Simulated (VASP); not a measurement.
Set up this calculation in VASP 6.6.1, as the native input.

| Quantity | Value |
| --- | --- |
| Task | single point |
| Functional | PBE0 |
| Potentials or basis | VASP PAW PBE potentials, release 64 (Cd, O) |
| Cutoff | 520 eV |
| k mesh | 6 × 6 × 4 |
| Occupations | fermi-dirac, width 0.05 eV |
| Spin | no spin polarisation |
| Grid for exact exchange (PRECFOCK) | Fast |
| Exchange at q = 0 | truncated |
| Further INCAR settings | ALGO = Normal; EDIFF = 1e-06; NBANDS = 26 |

CdO:

```
CELL_PARAMETERS angstrom
3.60113 0.00000 0.00000
-1.80056 3.11867 0.00000
0.00000 0.00000 5.58685
ATOMIC_POSITIONS crystal
Cd 0.33333 0.66667 0.99387
Cd 0.66667 0.33333 0.49387
O 0.33333 0.66667 0.38613
O 0.66667 0.33333 0.88613
```

Measurements of this composition are mostly on another form, of space group No. 225.

One way to write it, as run:

POSCAR

```
CdO                                     
1.0
    3.6011263457      0.0000000000      0.0000000000
   -1.8005631728      3.1186668976     -0.0000000000
    0.0000000000      0.0000000000      5.5868489220
  Cd              O             
     2     2
Direct
     0.3333333332999970    0.6666666667000030    0.9938702807508720
     0.6666666667000030    0.3333333332999970    0.4938702807508720
     0.3333333332999970    0.6666666667000030    0.3861297192491306
     0.6666666667000030    0.3333333332999970    0.8861297192491305
```

INCAR.step1

```
SYSTEM = CdO
PREC     = Accurate       ! precision mode
ENCUT    = 520            ! plane-wave cutoff, eV
EDIFF    = 1E-5           ! SCF threshold, eV
ISMEAR   = -1             ! smearing method
SIGMA    = 0.05           ! smearing width, eV
LREAL    = .FALSE.        ! projectors in reciprocal space
LASPH    = .TRUE.         ! aspherical terms in the spheres
NELM     = 100            ! most SCF steps
ALGO     = Normal         ! electronic algorithm
ISIF     = 2              ! what is computed and relaxed
LWAVE    = .TRUE.         ! write WAVECAR
LCHARG   = .FALSE.        ! write CHGCAR
NBANDS   = 26             ! bands
GGA      = PE             ! functional
```

INCAR.step2

```
SYSTEM = CdO
PREC     = Accurate       ! precision mode
ENCUT    = 520            ! plane-wave cutoff, eV
EDIFF    = 1E-6           ! SCF threshold, eV
ISMEAR   = -1             ! smearing method
SIGMA    = 0.05           ! smearing width, eV
LREAL    = .FALSE.        ! projectors in reciprocal space
LASPH    = .TRUE.         ! aspherical terms in the spheres
NELM     = 100            ! most SCF steps
ALGO     = Normal         ! electronic algorithm
ISIF     = 2              ! what is computed and relaxed
LWAVE    = .FALSE.        ! write WAVECAR
LCHARG   = .FALSE.        ! write CHGCAR
GGA      = PE             ! functional
LHFCALC  = .TRUE.         ! exact exchange
AEXX     = 0.25           ! exact-exchange fraction
PRECFOCK = Fast         
HFRCUT   = -1           
NBANDS   = 26             ! bands
ISTART   = 1
```

KPOINTS

```
Automatic mesh
0
G
  6 6 4
  0 0 0
```

Potentials or basis: VASP PAW PBE potentials, release 64 (Cd, O).

Command:

```sh
$ cat potpaw_PBE.64/Cd/POTCAR potpaw_PBE.64/O/POTCAR > POTCAR
$ cp INCAR.step1 INCAR
$ mpirun -np 1 vasp_std > vasp.out
$ cp INCAR.step2 INCAR
$ mpirun -np 1 vasp_std > vasp.out
```

Results of the run:

- Pressure: 5.8 GPa
- Largest force: 0.016 eV/Å
- Band gap on the k mesh: 1.75 eV, direct

Caveat: the PAW data sets were made with another functional, which shifts forces and pressure a little.

It took 44 min on 1 thread of AMD EPYC 9R45 (Zen 5) (shared host), peak memory 0.19 GiB.
